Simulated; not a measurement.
These are results of DFT PBE, scalar-relativistic, plane waves, PAW, and for the lanthanide a 4f-in-core norm-conserving potential, in the program, not measurements. Settings: cutoff 690 eV, Γ-centred meshes spaced at most about 0.3 Å⁻¹, and about 0.25 Å⁻¹ or finer for metals (2π included), Gaussian smearing. No spin polarisation.

These are static total energies at zero pressure.

Question: Order these relaxed structures of NaTmI4 by energy, lowest first, with the energy over the lowest of them.
A.

Space group P6/mmm (No. 191). a = 5.819 Å, b = 5.819 Å, c = 9.624 Å, α = 90.00°, β = 90.00°, γ = 120.00°
```csv
atom,site,symmetry,x,y,z
Na,1b,6/mmm,0.0000,0.0000,0.5000
Tm,1a,6/mmm,0.0000,0.0000,0.0000
I,2c,-6m2,0.3333,0.6667,0.0000
I,2d,-6m2,0.3333,0.6667,0.5000
```

B.

Space group P4/mmm (No. 123). a = 3.749 Å, b = 3.749 Å, c = 16.358 Å, α = 90.00°, β = 90.00°, γ = 90.00°
```
atom  site  symmetry       x       y       z
  Na    1b     4/mmm  0.0000  0.0000  0.5000
  Tm    1a     4/mmm  0.0000  0.0000  0.0000
   I    2h       4mm  0.5000  0.5000  0.3737
   I    2h       4mm  0.5000  0.5000  0.8881
```

Answer: B (0 meV/atom), A (442 meV/atom). Counting I atoms around Na and Tm (those within 1.25 times the shortest such distance or 1.15 times the sum of covalent radii, 1.27 where that leaves under three): B has Na 8, Tm 8; A has Na 6, Tm 6. Both come from invented guesses. The lowest form computed isn't among them: it has space group P4/mmm (No. 123), 38.2 Å³/atom and lies 266 meV/atom below the best shown.

No dispersion correction is applied, so the spacing and binding between layers, chains or molecules are poorly described (P4/mmm, P6/mmm), and this can change margins and order among such cells. These runs have no spin–orbit coupling, which can matter for I. Cells relaxed within their symmetry can be saddle points. Some candidate types were left out of the draw beforehand, so a known form may be missing.

The lanthanide is trivalent by construction, without f bands, f moments or other valences.
